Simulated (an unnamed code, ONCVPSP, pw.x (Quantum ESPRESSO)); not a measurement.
Equation-of-state test of one ONCV potential (Ge (Z = 32))

ONCVPSP 4.0.1 input, shortened (lines: element, Z, core and valence counts, functional; n l f; lmax; l rc ep ncon nbas qcut; lloc lpopt rc5 dvloc0; l nproj debl; icmod fcfact rcfact), PBE, scalar-relativistic:

```
  Ge 32.00    6    2        4      upf
    1    0    2.00
    2    0    2.00
    2    1    6.00
    3    0    2.00
    3    1    6.00
    3    2   10.00
    4    0    1.00
    4    1    3.00
    2
    0    1.65    0.00    4    8    4.10
    1    2.05    0.00    3    7    4.30
    2    1.90    0.14    3    7    5.50
    4    5    1.25    2.00
    0    2    2.90
    1    2    1.70
    2    2    3.60
    3    4.25    1.05
```

Crystal test: fcc Ge in pw.x 7.5, no spin, 13³ k-points, Fermi–Dirac smearing 0.01 Ry, cutoffs 80/320 Ry. The reference is all-electron LAPW (unnamed code) with the same functional, mesh and smearing; V0 and B0 come from Birch–Murnaghan fits to the pressures at five volumes. Errors are pseudo minus all-electron; Δ is the rms difference of the E(V) curves that follow from these fits, minima aligned, over ±6 % about the mean V0. Mesh and smearing are coarse, so the numbers serve the comparison and aren't converged zero-temperature values; the lattice is a test structure that the element need not adopt.

All-electron: a0 = 4.278 Å (V0 = 19.58 Å³/atom), B0 = 60.8 GPa.

How far does the potential miss the all-electron equation of state?

mean pressure error (GPa): +0.11; a0 (Å): 4.281; a0 error (%): +0.06; B0 error (%): +1.2; Δ (meV/atom): 0.5.

| V (Å³/atom) | P all-electron (GPa) | P pseudo (GPa) |
| --- | --- | --- |
| 18.596 | 3.50 | 3.67 |
| 19.086 | 1.64 | 1.77 |
| 19.575 | 0.01 | 0.11 |
| 20.064 | -1.41 | -1.34 |
| 20.554 | -2.66 | -2.61 |

At the middle volume, how do free energy and pressure move when the wave cutoff is lowered (ecutrho kept at four times it)?

```csv
cutoff (Ry),shift of F (meV/atom),shift of P (GPa)
36,+10.8,-0.07
48,+7.9,+0.03
64,+2.1,-0.10
```

The run at the middle volume (84 k-points, 7 iterations) took about 16 s on one core of a shared host (Intel(R) Xeon(R) Platinum 8488C, 192 threads, 744 GiB, load 119).
